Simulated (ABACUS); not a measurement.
# TaSe2: single point with LDA

Sheet: TaSe2, a sheet with vacuum.

```xyz
3
Lattice="3.4717 0.0000 0.0000 -1.7359 3.0066 0.0000 0.0000 0.0000 30.3362" Properties=species:S:1:pos:R:3 pbc="T T T"
Ta    1.7359    1.0022    9.1194
Se    0.0000    2.0044   10.7948
Se    0.0000    2.0044    7.4436
```

The cell was built by a generator and needn't be a form met in nature.

| Property | Result |
| --- | --- |
| Program | ABACUS 3.10.1 |
| Task | single point |
| Functional | LDA |
| Potentials or basis | SG15 ONCV 1.2 PBE |
| Cutoff | 1184 eV |
| Density cutoff | 4735 eV |
| Basis | plane waves |
| k mesh | 9 × 9 × 1 |
| Occupations | fermi-dirac, width 0.05 eV |
| Spin | no spin polarisation |
| Radial cutoff of the potentials (pseudo_rcut) | 7 bohr |
| SCF threshold on the density | 1e-08 |
| Max SCF steps | 100 |
| Eigensolver | dav |
| Mixing | broyden |
| Mixing share | 0.3 |
| Symmetry key | 1 |
| Bands | 24 |
| Mixing history | 12 |
| Dipole correction | yes |

| Property | Result |
| --- | --- |
| Largest force | 0.614 eV/Å |
| Band gap on the k mesh | none (metal or under the smearing width) |

Forces in eV/Å, atoms in the order of the input:
```
Ta   0.000  0.000  0.007
Se   0.000  0.000 -0.609
Se   0.000  0.000  0.614
```

Levels at points of the mesh, in eV from the Fermi level:
```csv
k point,band 16,band 17,band 18,band 19,band 20,band 21,band 22,band 23,band 24
"(0.00, 0.00, 0.00)",-1.89,-1.50,-0.81,-0.81,0.66,3.23,3.23,3.34,3.34
```

It took 4.8 min on 4 MPI ranks on Intel(R) Xeon(R) Platinum 8488C (Sapphire Rapids), with other jobs on the host, peak memory 2.2 GiB a rank.

Caveat: the potentials were made for another functional, which shifts forces and pressure. The run has no spin-orbit coupling, so splittings on Ta are missing.
